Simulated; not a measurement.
## Stability test of a TaN₂ cell

The calculation used DFT PBE, scalar-relativistic, plane waves, PAW. Plane waves to 420 eV, a k mesh through Γ of 8×8×12 on the computed 6-atom cell and Gaussian smearing (0.10 eV); no spin polarisation.

The cell below (6 atoms, P4_2/mnm (No. 136)) is relaxed within its symmetry. It is a trial structure, and others of TaN₂ can lie lower.

```yaml
crystal:
  lattice:
    - [4.87544, 0.00000, 0.00000]
    - [0.00000, 4.87544, 0.00000]
    - [0.00000, 0.00000, 3.13159]
  atoms:
    - { symbol: Ta, position: [0.00000, 0.00000, 0.00000] }
    - { symbol: Ta, position: [0.50000, 0.50000, 0.50000] }
    - { symbol: N, position: [0.30008, 0.30008, 0.00000] }
    - { symbol: N, position: [0.69992, 0.69992, 0.00000] }
    - { symbol: N, position: [0.80008, 0.19992, 0.50000] }
    - { symbol: N, position: [0.19992, 0.80008, 0.50000] }
```

For the test it was strained at random by about 1.5 %, the atoms were moved at random (σ = 0.05 Å), and all was relaxed without symmetry on a coarse k mesh with 0.1 eV smearing.

For metals, differences of a few meV/atom aren't resolved. Spin–orbit coupling is left out.

(1) Does it come back?

Answers

(1) It returns to P4_2/mnm (No. 136), within 1 meV/atom of the start's energy. So it is a local minimum, stable against the distortions that fit this cell and this draw; softer or longer ones aren't excluded.

Cost: 3 runs of about 3.5 core-minutes in all, on Intel Xeon Platinum 8488C (Sapphire Rapids) (shared hosts).